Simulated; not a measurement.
**Nb, dhcp: geometry optimisation**

Computed with an electronic-structure code, DFT, PBE, plane waves (420 eV) with PAW, scalar-relativistic.

k-point mesh 12×12×4, Fermi-Dirac smearing 0.05 eV, starting moments 1.00 ×4 μB. Cell and atoms relax.

Starting structure:

```xyz
4
Lattice="2.9403 0.0000 0.0000 -1.4702 2.5464 0.0000 0.0000 0.0000 9.6031" Properties=species:S:1:pos:R:3 pbc="T T T"
Nb    0.0000    0.0000    0.0000
Nb    0.0000    0.0000    4.8015
Nb    0.0000    1.6976    2.4008
Nb    1.4702    0.8488    7.2023
```

Task: The pressure at the start is 7.1 GPa. By how much does the volume change?

Result: From 17.98 to 18.66 Å³ per atom, 3.8 %. The final cell has a = 2.861 Å, c = 10.526 Å (c/a = 3.678).

Task: How much energy does the relaxation gain?

Result: 54.0 meV per atom.

Path of the relaxation (the plane waves are chosen anew near the end, which can shift the energy a little):

```
step  E − E(final) (meV/atom)  V (Å³/atom)  P (GPa)  max force (eV/Å)
   0                    53.98       17.975     7.12             0.000
   1                    33.42       18.668     0.43             0.000
   2                    27.64       18.835    -1.09             0.000
   3                     9.31       18.952    -2.47             0.000
   4                     0.44       18.691    -0.22             0.000
   5                     0.22       18.656     0.02             0.000
   6                     0.22       18.660     0.00             0.000
   7                     0.00       18.660     0.00             0.000
```

Task: Which magnetic state does it end in?

Result: non-magnetic.

Time and hardware: a run of the PBE relaxation behind this (4 atoms in its input) took 1.9 min (wall time) on 2 threads of Intel Xeon Platinum 8375C (Ice Lake), with a peak memory of 0.64 GiB. The command was `dft run input.yaml --threads 2 --pin off --max-ram 6144MiB --backend cpu --events-out ev --progress --plain --runs-dir out`. The host was shared, so the time is rough. The program was a development build.
